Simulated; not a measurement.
## Equation of state of manganese, diamond

Theory: DFT, BLYP, plane waves (420 eV) with PAW, scalar-relativistic. The PAW files were generated under PBE, with cores re-solved for the functional.

The cell is scaled uniformly from the relaxed one, with fractional coordinates and shape fixed. Energies are extrapolated to zero smearing, pressures are those at the given smearing. Magnetic state: spin not included. Spin polarisation is off; a magnetic state may lie lower.

```tsv
V (Å³/atom)	E − E₀ (meV/atom)	P (GPa)
13.886	114.1	21.82
14.518	46.5	12.97
15.149	10.5	5.81
15.780	0.0	0.01
16.411	10.3	-4.70
17.042	37.3	-8.50
17.674	78.0	-11.58
```

Fit a third-order Birch-Murnaghan equation.

V₀ = 15.76 Å³/atom, B₀ = 132 GPa, B₀′ = 4.2.

Timing: 7 timed runs behind this (BLYP equation of state; inputs of 2 atoms) took 1.4 to 2.3 s of wall time each (median 1.4 s), on 2 threads (processor not recorded). The program was a development build.
